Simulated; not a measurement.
## Ga3B2As5: balancing the decomposition

Level of theory: DFT PBE, scalar-relativistic, plane waves, PAW. Settings: cutoff 420 eV, Γ-centred meshes spaced at most about 0.3 Å⁻¹ (2π included), Gaussian smearing. No spin polarisation.

Formation energies are uncorrected and refer to the elements' standard structures at the same level.

These are static total energies at zero pressure. The reference form of As is held partly by dispersion forces, which this level lacks.

A trial structure of Ga3B2As5 (reached from: Ga and B ordered on zinc blende sites; relaxed: space group I-4m2 (No. 119), a = 3.760 Å, c = 27.455 Å) has a formation energy of -0.055 eV/atom. At its composition the lowest mixture among the elements and 4 reference phases computed alike (others may be missing) consists of these:

| phase | source | ΔE_f (eV/atom) |
| --- | --- | --- |
| As (solid) | element | -0.001 |
| B6As (R-3m) | Materials Project | -0.174 |
| GaAs (F-43m) | COD | -0.352 |

The lowest database cell of As (-0.001) lies slightly below the reference, hence the non-zero entry.

Q: Write the balanced decomposition and find its energy per atom, per formula unit and per mole of formula units.

A: Balancing Ga, B and As gives 3 Ga3B2As5 → 5 As + B6As + 9 GaAs. The left side holds 30 atoms, and the products take 5/30 (As), 7/30 (B6As) and 18/30 (GaAs) of them. The mixture therefore lies at 5/30 × (-0.001) + 7/30 × (-0.174) + 18/30 × (-0.352) = -0.252 eV/atom. The reaction energy is -0.252 − (-0.055) = -0.197 eV/atom. Times 10 atoms that is -1.970 eV per Ga3B2As5, and times 96.485 it is -190 kJ per mole of Ga3B2As5. Decomposition is downhill, so the trial structure is unstable against this mixture.
